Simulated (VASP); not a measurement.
# Ta: surface energy

Ta, slab, 10 atoms in the cell. LDA; PAW potentials Ta_pv (LDA set).

Crystal: Ta, Im-3m; Vacuum (Å): 12; k-point spacing in the plane (1/Å): 0.25; Face: (1 0 0); Atomic planes: 10; Free planes on each face: all; Starting cell: bulk cell relaxed first with the same functional.

## Input

INCAR.step1:
```
SYSTEM = Ta
PREC = Accurate
ENCUT = 340
EDIFF = 1E-7
ISMEAR = 1
SIGMA = 0.1
LREAL = .False.
LASPH = .True.
ALGO = Normal
NELM = 120
LWAVE = .False.
LCHARG = .False.
GGA = CA
KPAR = 4
```

INCAR.step3, as INCAR.step1 but for:
```
+ LVHAR = .True.
+ LVACPOTAV = .True.
+ LDIPOL = .True.
+ IDIPOL = 3
+ DIPOL = 0.5 0.5 0.5
+ IBRION = 2
+ NSW = 80
+ EDIFFG = -0.005
+ ISIF = 2
```

KPOINTS.step1:
```
Automatic mesh
0
Gamma
  8 8 33
  0 0 0
```

KPOINTS.step2:
```
Automatic mesh
0
Gamma
  8 8 1
  0 0 0
```

POSCAR.step1:
```
Ta
1.0
    3.2555362856      0.0000000000      0.0000000000
    0.0000000000      3.2555362856      0.0000000000
    1.6277681428      1.6277681428      1.6277681428
Ta
1
Direct
    0.0000000000      0.0000000000      0.0000000000
```

POSCAR.step2:
```
Ta
1.0
    3.2555362856      0.0000000000      0.0000000000
    0.0000000000      3.2555362856      0.0000000000
    0.0000000000      0.0000000000     26.6499132856
Ta
10
Direct
    0.2500000000      0.2500000000      0.2251414455
    0.7500000000      0.7500000000      0.2862211243
    0.2500000000      0.2500000000      0.3473008030
    0.7500000000      0.7500000000      0.4083804818
    0.2500000000      0.2500000000      0.4694601606
    0.7500000000      0.7500000000      0.5305398394
    0.2500000000      0.2500000000      0.5916195182
    0.7500000000      0.7500000000      0.6526991970
    0.2500000000      0.2500000000      0.7137788757
    0.7500000000      0.7500000000      0.7748585545
```

Commands (each step's output is kept before the next begins):
```
cat potpaw_LDA.64/Ta_pv/POTCAR > POTCAR
cp INCAR.step1 INCAR
cp KPOINTS.step1 KPOINTS
cp POSCAR.step1 POSCAR
mpirun -np 4 vasp_std > vasp.out
rm WAVECAR CHG
cp KPOINTS.step2 KPOINTS
cp POSCAR.step2 POSCAR
mpirun -np 4 vasp_std > vasp.out
rm WAVECAR CHG
cp INCAR.step3 INCAR
mpirun -np 4 vasp_std > vasp.out
```

## Result

- Surface energy (J/m²): 2.89
- Surface energy, atoms not relaxed (J/m²): 3.14
- Work function, upper and lower face (eV): 4.05, 4.05

Work function: 4.05 eV on both faces.

Spacings from the top against the bulk: -12.5 %, +0.1 %, +2.9 %.

VASP 6.6.1 took 971 s on 4 cores (Intel Xeon Platinum 8488C (Sapphire Rapids)), a shared host.
